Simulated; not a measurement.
Space group Fm-3m (No. 225). a = 6.115 Å, b = 6.115 Å, c = 6.115 Å, α = 90.00°, β = 90.00°, γ = 90.00°
| atom | site | symmetry | x | y | z |
| --- | --- | --- | --- | --- | --- |
| Yb | 4b | m-3m | 0.5000 | 0.0000 | 0.0000 |
| Ag | 4a | m-3m | 0.0000 | 0.0000 | 0.0000 |

Equation of state of this YbAg structure (not necessarily the ground state), with shape and atoms relaxed at each volume where symmetry leaves them free. It has no gap at any of these volumes. These are results of DFT PBE, scalar-relativistic, plane waves, PAW, not measurements.

Plane waves to 420 eV, a k mesh through Γ of 16×16×16 on the computed 2-atom cell and Gaussian smearing (0.10 eV); no spin polarisation.

```csv
V (Å³/atom),E − E(largest V) (meV/atom),P (GPa)
25.149,31.21,6.09
26.007,3.98,4.15
26.864,-13.74,2.53
27.721,-23.44,1.15
28.579,-26.40,0.00
29.436,-23.68,-0.98
30.293,-16.16,-1.80
31.437,0.00,-2.69
```

Question: Fit a third-order Birch–Murnaghan equation, E = E0 + (9V0B0/16)·[(x − 1)³B0' + (x − 1)²(6 − 4x)] with x = (V0/V)^(2/3), to E(V).

Answer: V0 = 28.57 Å³/atom, B0 = 35 GPa, B0' = 4.7.

Spin-orbit coupling is left out, which matters for the bands of heavy elements. Spin polarisation was left out, and a magnetic state may lie lower.

The cell was found from a structure generator's guess, not taken from experiment. The 4f shell has no Hubbard U here.

One of the runs behind this, the PBE cell relaxation (2 atoms in its input), took 32 s on one thread of Arm Neoverse V2, with a peak memory of 0.47 GiB. Command: `dft run input.yaml --threads 1 --pin off --max-ram 2048MiB --backend cpu --events-out ev --progress --plain --runs-dir out`. The host was shared with other jobs. The program was a development build.
